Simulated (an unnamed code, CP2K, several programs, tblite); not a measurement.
Energy against volume for CsCl built on the NiAs prototype, at fixed shape and fractional coordinates, computed by several methods (PBE and r2SCAN, where shown, with plane waves in the unnamed code); the cell shown is that of r2SCAN. With free coordinates or axes held, a curve is too stiff, and on another method's shape its minimum isn't the method's own volume. The symmetry is P6_3/mmc (No. 194, hexagonal); conventional cell a = 4.817 Å, c = 8.514 Å, 42.77 Å³ an atom. Cs is surrounded by 6 Cl at 3.50 Å; Cl is surrounded by 6 Cs at 3.50 Å. No spin polarisation and no zero-point or thermal motion; the cell was built from a prototype and may be hypothetical. Energies count from each curve's lowest point; fits are third-order Birch-Murnaghan.

```
CELL_PARAMETERS angstrom
4.81686 0.00000 0.00000
-2.40843 4.17152 0.00000
0.00000 0.00000 8.51361
ATOMIC_POSITIONS crystal
Cs 0.00000 0.00000 0.00000
Cs 0.00000 0.00000 0.50000
Cl 0.33333 0.66667 0.25000
Cl 0.66667 0.33333 0.75000
```

light PBE (260 eV, its own mesh), on the shape of the cell shown:
```tsv
V (Å³/atom)	E (meV/atom)
39.346	25.65
41.057	10.41
42.767	3.17
44.478	0.00
46.189	3.56
47.899	10.09
```
The points scatter about a smooth fit, as a low cutoff and a light mesh can make them, so no fit is quoted.

PBE/DZVP (CP2K), on the shape of the cell shown:
```
V (Å³/atom)  E (meV/atom)
     37.635         55.84
     40.201         17.94
     42.767          1.47
     45.333          0.00
     47.899          9.14
```
V₀ = 44.32 Å³ an atom and B₀ = 13 GPa.

GFN2-xTB (tblite), on the shape of the cell shown, as a cluster of 16 atoms at the zone centre:
```tsv
V (Å³/atom)	E (meV/atom)
37.635	95.19
40.201	60.59
42.767	33.96
45.333	14.18
47.899	0.00
```
The lowest point is an end point, so the minimum isn't bracketed.

PBE/SZV (CP2K), on the shape of the cell shown:

| V (Å³/atom) | E (meV/atom) |
| --- | --- |
| 37.635 | 134.22 |
| 40.201 | 64.36 |
| 42.767 | 23.94 |
| 45.333 | 4.48 |
| 47.899 | 0.00 |

The lowest point is an end point, so the minimum isn't bracketed.

**Question.** PBE, on the shape of its own relaxed cell, gives
```tsv
V (Å³/atom)	E (meV/atom)
41.605	6.85
42.932	1.62
44.260	0.00
45.588	1.39
46.916	5.28
```
What equilibrium volume and bulk modulus follow?

**Answer.** V₀ = 44.27 Å³ an atom and B₀ = 12 GPa.

Wall-clock times, where recorded: PBE single point in the unnamed code (11 runs, 4 atoms), 0.68 to 2.8 s each on 2 threads. They ran on Arm Neoverse V1. The times give a sense of scale. The hosts were shared, and the unnamed code was a development build.
